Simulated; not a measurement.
# EuS in the rocksalt structure

Method: PBE with spin–orbit coupling; two-component spinors; PAW, 420 eV, Γ-centred 10×10×10 mesh, 0.05 eV Gaussian smearing; PAW files: the program's generated set soft_2.

```yaml
crystal:
  lattice:
    - [0.00000, 2.91946, 2.91946]
    - [2.91946, 0.00000, 2.91946]
    - [2.91946, 2.91946, 0.00000]
  atoms:
    - { symbol: Eu, position: [0.50000, 0.50000, 0.50000] }
    - { symbol: S, position: [0.00000, 0.00000, 0.00000] }
```

The compound is reported in the structure type of the start.

Magnetic state: ferromagnetic, site spin moments Eu 6.34 μB, along [001] (Cartesian), which lowers the symmetry.

The cell has space group Fm-3m (read at 0.01 Å). In it the stress is -0.09, -0.09, 0.01, 0.00, 0.00, 0.00 GPa, so the shape isn't fully relaxed, and the largest force component 0.000 eV/Å. Each change below starts from this cell, without further relaxation. Stress is in GPa, positive in compression, in the order xx, yy, zz, yz, xz, xy; energies are counted from the cell above and are free energies with the smearing's entropy, which match forces and stress in a metal.

Problem. What happens when atom 2 (S) is moved by 0.12 Å along y?

Solution. The energy changes by 28.4 meV per cell, and the force on it along the shift is -0.479 eV/Å (−F/u = 3.99 eV/Å²). Stress: -0.10, 1.02, -0.01, 0.00, 0.00, 0.00.
```tsv
atom	Fx (eV/Å)	Fy	Fz
Eu1	0.000	0.479	0.000
S2	0.000	-0.479	0.000
```
In a harmonic crystal the energy would rise by −½F·u = ½ × 3.99 × 0.12² eV = 28.7 meV, which matches.

Problem. What stress follows from an engineering strain of -1 % in yy, atoms carried along?

Solution. 0.01, 1.35, 0.10, 0.00, 0.00, 0.00 GPa; the energy changes by 1.9 meV per cell.
The change of the stress over the strain gives a clamped-atom stiffness of about 144 GPa for this component, a secant value that lies under the elastic constant in tension and over it in compression, by several per cent for each per cent of strain.
In a harmonic crystal the energy would rise by V(½Cε² − σ₀ε), with σ₀ the stress of the unstrained cell, = 1.9 meV, which matches.

Without a U the 4f levels of Eu lie too near the Fermi level, so their share of the states there, and what hangs on it, is overstated. Site moments are of spin, integrated over Gaussian weights of 0.5 Å, which gives about a tenth less on f atoms than spheres do. Only parallel moments were tried, so the real magnetic order may be another.

Run times: 3 timed runs behind this (inputs of 2 atoms) took 22 to 35 s of wall time each, on 4 threads of AMD EPYC 9R45 (Zen 5). Launch command: `dft run input.yaml --threads 4 --pin off --max-ram 7168MiB --backend cpu --events-out ev --progress --plain --runs-dir out`. The hosts were shared, so the times are rough. The program was a development build.
